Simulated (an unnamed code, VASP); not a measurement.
## MoP: VASP beside the unnamed code

The input INCAR:

```
ALGO = Fast
EDIFF = 1E-6
EDIFFG = -0.005
ENCUT = 600
GGA = PE
IBRION = 2
ISIF = 3
ISMEAR = -1
LASPH = T
LCHARG = F
LREAL = F
LWAVE = F
NELM = 80
NSW = 60
PREC = Accurate
SIGMA = 0.05
```

File KPOINTS:

```
k-points
0
Gamma
  9 9 9
```

The input POSCAR:

```
MoP
1.0
    0.0000000000      2.6526591200      2.6526591200
    2.6526591200      0.0000000000      2.6526591200
    2.6526591200      2.6526591200      0.0000000000
Mo P
1 1
Direct
    0.5000000000      0.5000000000      0.5000000000
    0.0000000000      0.0000000000      0.0000000000
```

Contents of input.yaml:

```yaml
crystal:
  lattice:
    - [0.0, 2.65265912, 2.65265912]
    - [2.65265912, 0.0, 2.65265912]
    - [2.65265912, 2.65265912, 0.0]
  atoms:
    - { symbol: Mo, position: [0.5, 0.5, 0.5] }
    - { symbol: P, position: [0.0, 0.0, 0.0] }
hamiltonian:
  xc: pbe
  pseudopotentials: { kind: paw }
kpoints:
  mp_grid: { grid: [9, 9, 9] }
scf:
  occupations: { method: fermi_dirac, width: 0.05 }
output:
  forces: true
  stress: true
  eigenvalues: true
  write_density: true
  write_potential: true
  elf: true
  volumetric_format: npy
relax:
  f_tol: 0.01
  max_steps: 40
  cell: { stress_tol: 0.05 }
```

The cell was built by a generator and needn't be a form met in nature.

Alike in both runs: task relaxation of cell and atoms; functional PBE; k mesh 9 × 9 × 9; occupations fermi-dirac, width 0.05 eV; no spin polarisation.

|  | VASP | unnamed code |
| --- | --- | --- |
| version | VASP 6.6.1 | unnamed code |
| potentials or method | VASP PAW PBE potentials, release 64 (Mo_sv, P) | unnamed-code PAW |
| plane-wave cutoff (eV) | 600 | 420 |
| valence electrons in the cell | 19 | 19 |

|  | VASP | unnamed code | unnamed code less VASP |
| --- | --- | --- | --- |
| gap on the k mesh at the Fermi level, each at its own relaxed structure (eV) | none | none | - |
| relaxed volume (Å³/atom) | 15.19 | 15.18 | -0.007 |
| relaxed cell length with the largest relative difference (Å) | 3.502 | 3.502 | -0.0005 |
| energy change over the relaxation (meV/atom) | -322 | -323 | -1.1 |

A gap of «none» marks a metal or a gap that the smearing closes.

Caveats: the volume moved by over 15 %; the bands computed are all filled at some k points, so no gap is given (VASP); the plane-wave basis is chosen anew once the cell has moved, so the energies of steps on either side of that aren't comparable (unnamed code).

Run times:

- unnamed code: 4.2 s of wall time on 2 threads of an Arm Neoverse V2, started by `dft run input.yaml --threads 2 --pin off --max-ram 5632MiB --backend cpu --events-out ev --progress --plain --runs-dir out`.

Each time is that of a single run on a host shared with other jobs, which can slow it. The unnamed code's time covers its whole relaxation, of 6 steps. The unnamed code was a development build. These times show the scale of the cost.
